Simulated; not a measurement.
Structure: Na3Bi, BiF3 type, at its r2SCAN minimum. The symmetry is Fm-3m (No. 225, cubic); a = 7.604 Å in the conventional setting, 27.48 Å³ an atom. Na has 4 Na at 3.29 Å and 4 Bi at 3.29 Å; Na has 8 Na at 3.29 Å and 6 Bi at 3.80 Å; Bi has 14 Na at 3.29–3.80 Å.

```
Na Bi
1.0
     0.00000    3.80187    3.80187
     3.80187    0.00000    3.80187
     3.80187    3.80187    0.00000
Na Bi
3 1
Direct
  0.25000 0.25000 0.25000
  0.75000 0.75000 0.75000
  0.50000 0.50000 0.50000
  0.00000 0.00000 0.00000
```

3 runs of a PAW code on this cell differ in the functional (and in the settings that go with it). Levels are in eV from each run's valence top; v1 is the last filled band, c1 the first empty one.

Run A, mean stress 0.0 GPa (compression positive):
```tsv
point	v5	v3	v1	c1	c2	c3
Γ	-21.83	0.00	0.00	0.25	4.25	4.25
X	-21.83	-2.35	-0.98	0.96	2.76	6.72
U	-21.83	-2.07	-0.78	1.74	3.98	5.20
```

Run B, mean stress -1.3 GPa (compression positive):
```tsv
point	v5	v3	v1	c1	c2	c3
Γ	-21.27	-0.40	0.00	0.00	3.79	3.79
X	-21.27	-2.37	-0.96	0.49	2.19	5.98
U	-21.27	-2.09	-0.77	1.25	3.41	4.55
```

Run C, mean stress +0.1 GPa (compression positive):
```tsv
point	v5	v3	v1	c1	c2	c3
Γ	-23.07	0.00	0.00	0.13	4.37	4.37
X	-23.07	-2.59	-1.07	0.95	2.77	6.83
U	-23.07	-2.28	-0.85	1.76	4.06	5.32
```

**Question.** Match the runs to LDA, r2SCAN, HSE06.

**Answer.** A is r2SCAN, B is LDA, C is HSE06. In order of the gap: LDA 0, HSE06 0.13, r2SCAN 0.25 eV.

The cell comes from a prototype generator: it can be a known phase or a hypothetical one. Spin polarisation is off.

Spin-orbit coupling is left out; in compounds of Pb, Bi, Tl or Hg it can lower a gap by up to about 1 eV, split its edges or invert the bands.

The program warns that its thresholds are loose for a hybrid's stress.

The meshes of the hybrids are coarse, so their gaps aren't converged to the digits shown.

Run times: 6 timed runs behind this (inputs of 4 atoms) took 1.9 to 55 s of wall time each (median 5.9 s), on 2 threads of Arm Neoverse V1. Among them: LDA single point, 1.9 s; r2SCAN single point, 5 s; r2SCAN relaxation, 16 s; HSE06 single point, 55 s. Launch command: `dft run input.yaml --threads 2 --pin off --max-ram 2211MiB --backend cpu --events-out ev --progress --plain --runs-dir out`. This isn't a like-for-like benchmark. The hosts were shared with other jobs. The program was a development build.
